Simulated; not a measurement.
Band table of Si (diamond type)

```
CELL_PARAMETERS angstrom
0.00000 2.08597 2.08597
2.08597 0.00000 2.08597
2.08597 2.08597 0.00000
ATOMIC_POSITIONS crystal
Si 0.87500 0.87500 0.87500
Si 0.12500 0.12500 0.12500
```

The cell comes from a relaxation on PAW files under the same functional.

Computed with an electronic-structure code; functional r²SCAN, scalar-relativistic. Settings: a Γ-centred 13×13×13 k mesh, Fermi–Dirac smearing of 0.08 eV, no spin polarisation. Methods: LAPW: all electrons, basis error target 1 meV/atom.

This run: volume at 0.45 of the series' base cell.

Path points, in fractions of the reciprocal vectors: Γ (0.000, 0.000, 0.000), X (0.500, 0.000, 0.500), U (0.625, 0.250, 0.625), K (0.375, 0.375, 0.750), L (0.500, 0.500, 0.500), W (0.500, 0.250, 0.750). The distance column jumps between branches of the path. Levels in eV from the Fermi level; bands 9 to 14, counted from the lowest band of the run. The gap is zero, the pressure 343.4 GPa.

```
# k(1/Å) point b9 b10 b11 b12 b13 b14
0.000 Γ -19.54 0.88 0.88 0.88 3.43 3.43
0.188 - -19.41 0.14 0.14 0.61 3.16 4.33
0.377 - -19.01 -1.07 -1.07 -0.15 2.47 5.65
0.565 - -18.35 -2.20 -2.20 -1.35 1.61 3.45
0.753 - -17.43 -3.15 -3.15 -2.99 0.75 1.64
0.941 - -16.26 -5.02 -3.90 -3.90 0.01 0.39
1.130 - -14.86 -7.20 -4.45 -4.45 -0.55 -0.40
1.318 - -13.22 -9.35 -4.77 -4.77 -0.89 -0.84
1.506 X -11.37 -11.37 -4.88 -4.88 -1.00 -1.00
1.573 - -11.36 -11.36 -5.09 -4.87 -0.98 -0.77
1.639 - -11.33 -11.31 -5.59 -4.83 -0.94 -0.19
1.706 - -11.27 -11.24 -6.24 -4.76 -0.86 0.59
1.772 - -11.20 -11.13 -6.94 -4.67 -0.76 1.48
1.839 - -11.13 -10.99 -7.64 -4.55 -0.62 2.42
1.905 - -11.07 -10.82 -8.29 -4.40 -0.46 3.39
1.972 - -11.08 -10.62 -8.83 -4.23 -0.26 4.37
2.039 U -11.23 -10.39 -9.18 -4.03 -0.04 5.35
2.961 K -11.23 -10.39 -9.18 -4.03 -0.04 5.35
3.160 - -12.63 -9.53 -8.99 -3.29 0.79 7.83
3.360 - -14.34 -8.42 -8.01 -2.35 1.83 7.44
3.560 - -15.88 -7.07 -6.70 -1.27 3.04 6.30
3.760 - -17.18 -5.52 -5.16 -0.21 4.31 5.57
3.959 - -18.20 -3.79 -3.46 0.56 4.63 5.38
4.159 - -18.95 -1.97 -1.67 0.87 3.96 5.05
4.359 - -19.39 -0.18 -0.01 0.90 3.56 4.06
4.558 Γ -19.54 0.88 0.88 0.88 3.43 3.43
4.721 - -19.44 -0.09 0.67 0.67 3.74 3.74
4.884 - -19.14 -1.92 0.24 0.24 4.40 4.40
5.047 - -18.65 -3.94 -0.18 -0.18 4.75 4.75
5.210 - -17.96 -5.98 -0.52 -0.52 4.39 4.39
5.373 - -17.09 -7.96 -0.75 -0.75 3.75 3.75
5.536 - -16.04 -9.80 -0.89 -0.89 3.19 3.19
5.699 - -14.87 -11.46 -0.96 -0.96 2.81 2.81
5.863 L -14.03 -12.47 -0.98 -0.98 2.68 2.68
5.996 - -13.97 -12.41 -1.49 -1.23 2.65 2.99
6.129 - -13.77 -12.23 -2.60 -1.94 2.65 3.53
6.262 - -13.45 -11.93 -3.90 -2.94 2.79 4.05
6.395 - -13.01 -11.52 -5.20 -4.08 3.08 4.55
6.528 - -12.45 -11.00 -6.46 -5.25 3.49 5.08
6.661 - -11.78 -10.41 -7.59 -6.38 4.01 5.54
6.794 - -11.02 -9.93 -8.42 -7.41 4.60 5.64
6.927 W -10.24 -10.24 -8.25 -8.25 5.21 5.21
7.022 - -10.32 -10.32 -8.11 -8.11 4.74 4.74
7.116 - -10.52 -10.52 -7.76 -7.76 3.79 3.79
7.210 - -10.74 -10.74 -7.27 -7.27 2.73 2.73
7.304 - -10.96 -10.96 -6.71 -6.71 1.69 1.69
7.398 - -11.14 -11.14 -6.12 -6.12 0.72 0.72
7.492 - -11.27 -11.27 -5.54 -5.54 -0.13 -0.13
7.586 - -11.35 -11.35 -5.07 -5.07 -0.75 -0.75
7.680 X -11.37 -11.37 -4.88 -4.88 -1.00 -1.00
```

Timing: the run behind this (2 atoms in its input) needed 16 s of wall time on one thread of AMD EPYC 7R43 (Zen 3), with a peak memory of 0.4 GiB. The command was `dft run input.yaml --threads 1 --pin off --max-ram 2048MiB --backend cpu --events-out ev --progress --plain --runs-dir out`. The host was shared, so the time is rough. The program was a development build.
